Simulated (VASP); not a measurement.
The system is C3OH4, in a box.

```xyz
8
Lattice="14.3088 0.0000 0.0000 0.0000 14.8088 0.0000 0.0000 0.0000 15.3088" Properties=species:S:1:pos:R:3 pbc="T T T"
C     7.7103    7.3892    6.5703
C     7.3556    6.9863    7.7997
C     6.4769    7.8101    8.6413
O     6.1141    7.5048    9.7712
H     8.3616    6.7925    5.9303
H     7.3520    8.3413    6.1678
H     7.6992    6.0397    8.2263
H     6.1448    8.7719    8.1712
```

Base run:

| Property | Result |
| --- | --- |
| Program | VASP 6.6.1 |
| Functional | PBE |
| Dispersion | D3(BJ) |
| Potentials or basis | VASP PAW PBE potentials, release 64 (C, O, H) |
| Cutoff | 520 eV |
| k mesh | 1 × 1 × 1 |
| Occupations | gaussian, width 0.01 eV |
| Spin | no spin polarisation |

Its results: gap between the frontier levels 2.90 eV; largest force 0.070 eV/Å.

Question: The run is repeated on the same cell with these changes: functional from PBE to HSE06; cutoff from 520 eV to 400 eV; further incar settings from ALGO = Normal; EDIFF = 1e-06; NBANDS = 21; ISYM = 0 to ALGO = Damped; EDIFF = 1e-06; NBANDS = 21; ISYM = 0. What comes out?

Answer: Gap between the frontier levels 4.80 eV; largest force 1.171 eV/Å.

Caveats: the standard files for N, O and F lose accuracy on very short bonds; the PAW data sets were made with another functional, which shifts forces and pressure a little (some runs).

A k mesh can miss the band edges.

Not every run made on this cell is shown here.

Wall-clock times with 8 atoms in the input: PBE+D3(BJ) single point, 75 s; HSE06+D3(BJ) single point, 99 s. They ran on 4 MPI ranks of Intel Xeon Platinum 8488C (Sapphire Rapids). Launch command: `mpirun -np 4 vasp_gam > vasp.out`. Each time covers all that its run computed. The hosts were shared with other jobs, which can slow a run.
